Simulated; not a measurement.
## RhSb in the zincblende structure

Computed with an electronic-structure code (plane waves, PAW, 420 eV cutoff): PBE, scalar-relativistic, no spin polarisation, 12×12×12 k-mesh, Gaussian smearing of 0.05 eV. The datasets are the program's generated set soft_2.

```
Rh Sb
1.0
     0.00000    2.95219    2.95219
     2.95219    0.00000    2.95219
     2.95219    2.95219    0.00000
Rh Sb
1 1
Direct
  0.00000 0.00000 0.00000
  0.25000 0.25000 0.25000
```

This is a trial structure; measured cells of the compound in the Crystallography Open Database are in space group Pnma.

The cell above was scaled in volume, its shape and atoms being fixed by the lattice's symmetry. Energies are counted from the cell above.

The cell is relaxed to zero pressure at this level.

| V (Å³/atom) | ΔE (meV/atom) | P from the stress (GPa) |
| --- | --- | --- |
| 24.314 | 23.99 | 5.77 |
| 24.700 | 12.27 | 4.00 |
| 25.215 | 2.92 | 1.88 |
| 25.729 | 0.00 | -0.01 |
| 26.244 | 2.79 | -1.69 |
| 26.759 | 10.66 | -3.17 |
| 27.531 | 30.73 | -5.09 |
| 28.302 | 59.24 | -6.69 |

Task: Do the energies and the pressures agree? Compare −ΔE/ΔV between neighbouring points (1 meV/Å³ = 0.1602 GPa) with the mean of their pressures.

Result: 
```csv
interval (Å³/atom),−ΔE/ΔV (GPa),mean P (GPa)
24.31 to 24.70,4.9,4.9
24.70 to 25.21,2.9,2.9
25.21 to 25.73,0.9,0.9
25.73 to 26.24,-0.9,-0.8
26.24 to 26.76,-2.4,-2.4
26.76 to 27.53,-4.2,-4.1
27.53 to 28.30,-5.9,-5.9
```
They differ by 0.03 GPa at most.

Task: What do the two routes give for V0, B0 and B0′?

Result: A third-order Birch–Murnaghan fit of the energies: V0 = 25.72 Å³/atom, B0 = 89 GPa, B0′ = 5.0. A polynomial of P in ln V, with B = −dP/d ln V at P = 0: V0 = 25.73 Å³/atom, B0 = 89 GPa, B0′ = 5.0.

B0·V0 = 88.9 GPa × 25.72 Å³ = 14.27 eV/atom sets the scale: near the minimum ΔE ≈ ½ B0 V0 x², with x = V/V0 − 1, and a pressure of 0.9 GPa squeezes the volume by about 1 %. At the ends of the curve: x = −5.5 % predicts 21.4 meV/atom and the run gives 24.0; x = +10.0 % predicts 71.7 meV/atom and the run gives 59.2. The curve is steeper than the parabola on the compressed side and flatter on the expanded side: the bulk modulus rises with pressure.

Spin–orbit coupling, which matters for such heavy elements, is left out. The run is a metal.

Timing: 8 of the runs behind this (PBE single point; inputs of 2 atoms) took 2.5 to 23 s of wall time each (median 2.7 s), on 2 threads of Arm Neoverse V2. Launch command: `dft run input.yaml --threads 2 --pin off --max-ram 2662MiB --backend cpu --events-out ev --progress --plain --runs-dir out`. The hosts were shared with other jobs. The program was a development build.
